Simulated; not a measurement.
SiC:

```xyz
2
Lattice="0.0000 2.4175 2.4175 2.4175 0.0000 2.4175 2.4175 2.4175 0.0000" Properties=species:S:1:pos:R:3 pbc="T T T"
Si    0.0000    0.0000    0.0000
C     2.4175    2.4175    2.4175
```

The cell was built by a generator and needn't be a form met in nature.

* Program: an electronic-structure code
* Task: relaxation of cell and atoms
* Functional: BLYP
* Dispersion: D4
* Potentials or basis: built-in PAW
* Cutoff: 420 eV (not typed: the program's choice for these potentials)
* k mesh: 10 × 10 × 10
* Occupations: fermi-dirac, width 0.05 eV
* Spin: no spin polarisation

At the start: volume 14.13 Å³/atom.

Question: Where does the relaxation end?

Answer: It ends after 10 steps and the volume is 8.13 Å³/atom (-42.5 %); space group Fm-3m (No. 225, to 0.05 Å).

Step by step:
| step | energy change (eV) | largest force (eV/Å) | volume (Å³) |
| --- | --- | --- | --- |
| 1 | 0.0000 | 0.0000 | 28.26 |
| 2 | -0.5683 | 0.0000 | 24.32 |
| 3 | -1.3408 | 0.0000 | 20.77 |
| 4 | -1.8781 | 0.0000 | 17.58 |
| 5 | -1.9256 | 0.0000 | 15.64 |
| 6 | -1.9443 | 0.0000 | 16.29 |
| 7 | -1.9443 | 0.0000 | 16.27 |
| 8 | -1.9412 | 0.0000 | 16.27 |
| 9 | -1.9413 | 0.0000 | 16.25 |
| 10 | -1.9412 | 0.0000 | 16.25 |

Final structure:
```cif
data_structure
_symmetry_space_group_name_H-M 'P 1'
_symmetry_Int_Tables_number 1
_cell_length_a 2.8431
_cell_length_b 2.8431
_cell_length_c 2.8431
_cell_angle_alpha 60.000
_cell_angle_beta 60.000
_cell_angle_gamma 60.000
_cell_volume 16.25
loop_
_atom_site_label
_atom_site_type_symbol
_atom_site_fract_x
_atom_site_fract_y
_atom_site_fract_z
_atom_site_occupancy
Si1 Si 0.00000 0.00000 0.00000 1
C1 C 0.50000 0.50000 0.50000 1
```

Caveat: the volume moved by over 15 %; the plane-wave basis is chosen anew once the cell has moved, so the energies of steps on either side of that aren't comparable; the pressure holds a Pulay correction of +0.4 GPa for the finite cutoff; pairwise dispersion overbinds metals, which lowers pressure and volume; the PAW data sets come from PBE, with cores solved anew for the run's functional, which leaves a small shift of forces and pressure.

Cost: the BLYP+D4 cell relaxation behind this (2 atoms in its input) took 8.4 s of wall time on 2 threads of Arm Neoverse V1, with a peak memory of 0.28 GiB. Command: `dft run input.yaml --threads 2 --pin off --max-ram 5632MiB --backend cpu --events-out ev --progress --plain --runs-dir out`. The host was shared, so the time is rough. The program was a development build.
